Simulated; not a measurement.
A failing phonon run on RbCl

Method: DFT PBE, scalar-relativistic, plane waves, PAW.

Launched with:
```bash
dft run input.yaml --threads 1 --pin off --max-ram 1228MiB --backend cpu --events-out ev --progress --plain --runs-dir out
```

Input (bare energies are in eV):
```yaml
crystal:
  lattice:
    - [0.0, 3.33, 3.33]
    - [3.33, 0.0, 3.33]
    - [3.33, 3.33, 0.0]
  atoms:
    - { symbol: Rb, position: [0.0, 0.0, 0.0] }
    - { symbol: Cl, position: [0.5, 0.5, 0.5] }
basis:
  ecutwfc: 420
kpoints:
  mp_grid: { grid: [6, 6, 6] }
hamiltonian:
  xc: pbe
scf:
  occupations: { method: fixed }
  max_iter: 50
output:
  eigenvalues: true
phonons:
  method: fd
  dielectric: false
  amplitude: 0.01
```

The program ended with:
```
Error: invalid value for `phonons.supercell`: required by the finite-displacement method on a deck with neither qmesh nor qpoints — the diagonal repeat sets the real-space truncation of the force constants; set supercell: [n1, n2, n3], or qmesh: [n1, n2, n3] to solve the wavevectors of that mesh each in its own smallest supercell, or method: dfpt for the supercell-free response
```

Q: What in the input causes this, and what does a sound run give?

A: The cause is finite displacements with the supercell key left out of the input. With this input instead (crystal left out)
```yaml
basis:
  ecutwfc: 420
kpoints:
  mp_grid: { grid: [6, 6, 6] }
hamiltonian:
  xc: pbe
scf:
  occupations: { method: fixed }
output:
  eigenvalues: true
phonons:
  method: dfpt
  dielectric: true
  rigid_motions: translations
```
the run finishes and gives the optical modes at Γ (cm⁻¹, by rank, those that always equal the one before left out, no LO field; i marks imaginary), ε∞ and the mean Born charge of atom 1:
```json
{"setting": "reference run", "mode 1": "106", "ε∞": "2.30", "Z* of atom 1": "1.17"}
```
The cell is the ideal cubic rocksalt prototype.